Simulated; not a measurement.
# HfB2 in the AlB2-type structure

Method: PBE, scalar-relativistic; no spin polarisation; PAW, 420 eV, Γ-centred 8×8×7 mesh, 0.05 eV Gaussian smearing; PAW files: the program's generated set soft_2.

```xyz
6
Lattice="6.2907 0.0000 0.0000 -1.5727 2.7239 0.0000 0.0000 0.0000 3.4869" Properties=species:S:1:pos:R:3 pbc="T T T"
Hf    0.0000    0.0000    0.0000
B     0.0000    1.8160    1.7435
B     1.5727    0.9080    1.7435
Hf    3.1453    0.0000    0.0000
B     3.1453    1.8160    1.7435
B     4.7180    0.9080    1.7435
```

The start was a prototype's sites filled with these elements; the Crystallography Open Database holds the compound in this structure.

The cell above (space group P6/mmm at a tolerance of 0.05 Å) comes from a relaxation within its symmetry on a finer mesh. All atoms were then moved at random (spread 0.15 Å) and the cell was relaxed without symmetry.

A non-hydrostatic stress of up to 0.4 GPa remains in this cell.

**Question.** Does the structure survive?

**Answer.** It returns: the energy ends within 0.1 meV/atom of the undisturbed cell and space group P6/mmm is found again (tolerance 0.05 Å). The test covers only distortions that fit this cell.

Spin–orbit coupling, which matters for such heavy elements, is left out. The k-mesh is coarse, so small energy differences aren't converged.

Wall times with 6 atoms in the input, where recorded: PBE single point, 6 s; PBE cell relaxation, 4.4 min. They ran on 2 threads of Arm Neoverse V2. Launch command: `dft run input.yaml --threads 2 --pin off --max-ram 2662MiB --backend cpu --events-out ev --progress --plain --runs-dir out`. The times give a sense of scale, and aren't a controlled comparison. The hosts were shared, so the times are rough. The program was a development build.
